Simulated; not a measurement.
The guess for In₆As was proposed by analogy with related compounds (R-3, No. 148). Its size is a guess.

Space group R-3:H (No. 148). a = 8.600 Å, b = 8.600 Å, c = 7.900 Å, α = 90.00°, β = 90.00°, γ = 120.00°
```tsv
atom	site	symmetry	x	y	z
In	18f	1	0.2381	0.1905	0.3333
As	3a	-3.	0.0000	0.0000	0.0000
```

All numbers below come from an electronic-structure code, DFT PBE, scalar-relativistic, plane waves, PAW. Cutoff 420 eV, Gaussian smearing, Γ-centred meshes. Cell and atoms relax first on a coarse mesh, the cell is then made exact in the group found at 0.06 to 0.08 Å, and last on a converged mesh; the steps can't lower the symmetry of their start. No spin polarisation.

A guess keeps its type if space group and coordination stay and the shape of the cell changes little (axis ratios within about 15 %, angles within 6°); the volume may change.

Q: Does this structure survive the relaxation?

A: It doesn't keep its type. The symmetry stays R-3 (No. 148). The volume per atom grows by 16.0 %, from 24.1 to 28.0 Å³. The shortest distance goes from 3.23 Å (In–As and In–In) to 2.87 Å (In–As). The ratio c/a of the conventional cell changes by a factor of 0.65. Counting neighbours within 15 % of an atom's shortest distance, the start has As 12, In 12 and the end As 6, In 6. In detail, at the end In is surrounded by 1 As at 2.87 Å and 5 In at 3.11–3.21 Å; As is surrounded by 6 In at 2.87 Å.

Space group R-3:H (No. 148). a = 10.443 Å, b = 10.443 Å, c = 6.215 Å, α = 90.00°, β = 90.00°, γ = 120.00°
```tsv
atom	site	symmetry	x	y	z
In	18f	1	0.8869	0.5168	0.6421
As	3a	-3.	0.0000	0.0000	0.0000
```

The last run used a 6×6×6 mesh for its 7-atom cell and Gaussian smearing of 0.10 eV. The cell is a metal run without spin; a magnetic state may lie lower. A structure relaxed within its symmetry needn't be a true minimum. Another cell of the same search, in R-3, lies 14 meV/atom lower, so this cell isn't the stable form at this level.

Time and hardware: 3 of the runs behind this (PBE cell relaxation; inputs of 7 atoms) needed 47 s to 5.2 min of wall time each, on one thread of Intel Xeon at 2.7 GHz. Launch command: `dft run input.yaml --threads 1 --pin off --max-ram 2560MiB --backend cpu --events-out ev --progress --plain --runs-dir out`. The hosts were shared, and the program was a development build.
